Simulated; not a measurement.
A relaxed cell of Cd3HgSe4 is given with its symmetry left out. The cell was found from a structure generator's guess, not taken from experiment.

These are results of DFT PBE, scalar-relativistic, plane waves, PAW, not measurements. Cutoff 420 eV, Γ-centred mesh, Gaussian smearing, no spin polarisation.

```
CELL_PARAMETERS angstrom
4.39774 0.00000 0.00000
0.00000 4.39774 0.00000
0.00000 0.00000 12.39270
ATOMIC_POSITIONS crystal
Cd 0.00000 0.00000 0.00000
Cd 0.50000 0.50000 0.24861
Cd 0.50000 0.50000 0.75139
Hg 0.00000 0.00000 0.50000
Se 0.50000 0.00000 0.12430
Se 0.00000 0.50000 0.37265
Se 0.50000 0.00000 0.62735
Se 0.00000 0.50000 0.87570
```

Energies over the elements count from the elements' standard structures at the same level, with no fitted energy shifts. The references include crystalline Hg.

Question: What space group does it have?

Answer: P-4m2 (No. 115), with Cd and Hg ordered on zinc blende sites. Conventional cell: a = 4.398 Å, c = 12.393 Å. Cd on a site of symmetry -4m2 has 4 Se at 2.68 Å; Cd on a site of symmetry 2mm has 4 Se at 2.68 Å; Hg is surrounded by 4 Se at 2.71 Å; Se on its first site is surrounded by 4 Cd at 2.68 Å; 1 more site not described.

Question: How far does it lie from the elements in energy?

Answer: −0.527 eV/atom. A negative formation energy is needed for stability but isn't enough: competing phases decide.

Question: Is it a metal?

Answer: No, the gap on the 8×8×4 mesh is 0.09 eV.

The last run used an 8×8×4 mesh (in the run's order of axes) for its 8-atom cell and Gaussian smearing of 0.01 eV. Spin–orbit coupling, which can matter for Hg, is left out. Kohn–Sham gaps at this level usually fall short of measured ones. The missing spin–orbit coupling can work the other way here. The reference form of Se is held partly by dispersion forces, which this level lacks. Small gaps are read on the mesh alone, and bands can cross between its points. A structure relaxed within its symmetry needn't be a true minimum.

Wall-clock times with 8 atoms in the input, where recorded: PBE single point, 30 s; PBE cell relaxation (2 runs), 2.7 to 11 min each. They ran on one thread of Intel Xeon at 2.5 GHz (Skylake/Cascade Lake). Launch command: `dft run input.yaml --threads 1 --pin off --max-ram 2560MiB --backend cpu --events-out ev --progress --plain --runs-dir out`. This isn't a like-for-like benchmark. The hosts were shared, and the program was a development build.
